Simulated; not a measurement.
An input:

```yaml
crystal:
  lattice:
    - [-1.6973181857, 2.0685687738, 1.5148053576]
    - [2.0685687738, -1.6973181857, 1.5148053576]
    - [3.4036056649, 3.4036056649, -0.8348592258]
  atoms:
    - { symbol: Hf, position: [0.0416835616, 0.9583164384, 0.0] }
    - { symbol: Hf, position: [0.7083164384, 0.2916835616, 0.5] }
hamiltonian:
  xc: lda
  pseudopotentials:
    kind: paw
    paw:
      Hf: "pseudopotentials/Hf.paw"
basis:
  ecutwfc: 420
  fft_grid_basis: typed
kpoints:
  mp_grid: { grid: [13, 13, 7], shift: [0, 0, 0] }
magnetization:
  spin_polarized: false
scf:
  occupations: { method: fermi_dirac, width: 0.1 }
  lower_state_search: "off"
output:
  stress: true
```

Terminal output

```
Warning: the record states the generating functional pbe (its physics header spells it `PBE`), which answers neither for hamiltonian.xc's functional nor for the lda family's — results may be inconsistent (PPs are generated against a specific XC)
Engine: dft, x86_64-unknown-linux-gnu
Pseudopotentials: kind: paw
Pseudopotential: Hf, paw, valence charge 26, recommended cutoff 420 eV (normal) 
Functional definition: SPW92
  exchange = slater_x
  correlation = pw_c
Crystal: 2 atoms, lattice volume = 40.000 Å³
Basis set: ecut = 420 eV, 773 PW (Γ)
Bands: 32, of which v1, the nominal top of the filled ones, is band 26 counted from 1 (25 counted from 0)
Symmetry: 4 space group operations
Space group: C2/c (ITA 15), of the structure as read, at distance tolerance 3.4e-5 Å
k-points: 322 of 1183
Non-local potential: Hf, projectors of the file, l = 0: 3, l = 1: 2, l = 2: 2, l = 3: 3
PAW form: soft (Blöchl's): semilocal exchange-correlation on the pseudo side does not see the compensation charge
PAW frozen core: Hf, regenerated for the run's functional, and the local potential with it (the file was generated under x = pbe(κ = 0.804, μ = 0.2195149727645171), c = pbe(β = 0.06672455060314922))
PAW one-centre angular grid: Hf, 590 points (default); XC on 64 Gauss nodes
Initial density: superposition of atomic densities (neutral atoms: chi_scale 0, normalization atom), corrected by the library's trained network
Initial wavefunctions: pseudopotential atomic-orbital guess
Functional: x = slater, c = lda
SCF iter   1: F=—  HF=-30953.716183 eV  |F-HF|=—  |Δ(HF+E_count)|=         —  Δρ=4.42e-3  dr2=2.03e-3  ethr=1.77e-3  ⟨swp⟩=5.0  Hψ=34483  notcnv=0
SCF iter   2: F=—  HF=-30953.715833 eV  |F-HF|=—  |Δ(HF+E_count)|=   3.51e-4  Δρ=2.58e-3  dr2=7.74e-4  ethr=3.91e-6  ⟨swp⟩=2.0  Hψ=19591  notcnv=0
SCF iter   3: F=—  HF=-30953.715885 eV  |F-HF|=—  |Δ(HF+E_count)|=   5.17e-5  Δρ=1.01e-3  dr2=1.67e-4  ethr=1.49e-6  ⟨swp⟩=2.2  Hψ=16462  notcnv=0
SCF iter   4: F=—  HF=-30953.715871 eV  |F-HF|=—  |Δ(HF+E_count)|=   1.40e-5  Δρ=1.86e-4  dr2=1.11e-5  ethr=3.21e-7  ⟨swp⟩=2.0  Hψ=16043  notcnv=0
SCF iter   5: F=—  HF=-30953.715865 eV  |F-HF|=—  |Δ(HF+E_count)|=   5.69e-6  Δρ=2.56e-5  dr2=2.49e-7  ethr=2.14e-8  ⟨swp⟩=2.1  Hψ=17670  notcnv=0
SCF iter   6: F=-30953.715865 eV  HF=-30953.715865 eV  |F-HF|=8.90e-9  |Δ(HF+E_count)|=   2.72e-8  Δρ=7.96e-6  dr2=1.16e-8  ethr=1.92e-10  ⟨swp⟩=5.8  Hψ=44283  notcnv=0
SCF 1 converged in 6 iterations: F = -30953.715865 eV  dr2 = 1.16e-8
SCF converged after 6 iterations
Free energy (F): -30953.715865 eV
Harris-Foulkes:  -30953.715865 eV  (|F-HF|=8.90e-9)
Internal energy: -30953.659757 eV  (E = F + TS)
E sigma→0 (E₀):  -30953.687811 eV
Entropy (-TS):   -0.056108 eV (-28.054 meV/atom)
Fermi energy:    22.110781 eV
--- Per-component energies (eV) ---
  E_band       = 197.544934
  E_kinetic    = 858.819407
  E_local      = -9566.586783  (includes V_loc(G=0)·N_el)
  E_nonlocal   = -2464.585536
  E_hartree    = 4542.474632
  E_xc         = -598.522258
  E_vxc        = -537.443066  (∫ρ·V_xc dr)
  E_paw        = -13374.075061  (= ΣΔE_a)
  E_vpaw       = 2822.379865  (= ΣTr[D̂ρ^β])
  E_aug_tail   = -0.000003  (compensation charges beyond the density's cutoff)
  E_ewald      = -10356.098639
  E_core_change = 4.914485  (= ΣΔE_core)
  E_smearing   = -0.056108  (= −TS)
  E_closure    = 0.000000  (closes the sum)
  Σ components = -30953.715865   (vs F -30953.715865, Δ=0.00e0)
--- Stress (GPa, compression-positive) ---
        5.331488       0.226191      -0.050442
        0.226191       5.331488      -0.050442
       -0.050442      -0.050442       5.123235
  P = ⅓ Tr σ = 5.2621 GPa (52.621 kbar)
```

The run behind this (2 atoms in its input) needed 33 s on 2 threads (processor not recorded). The program was a development build.
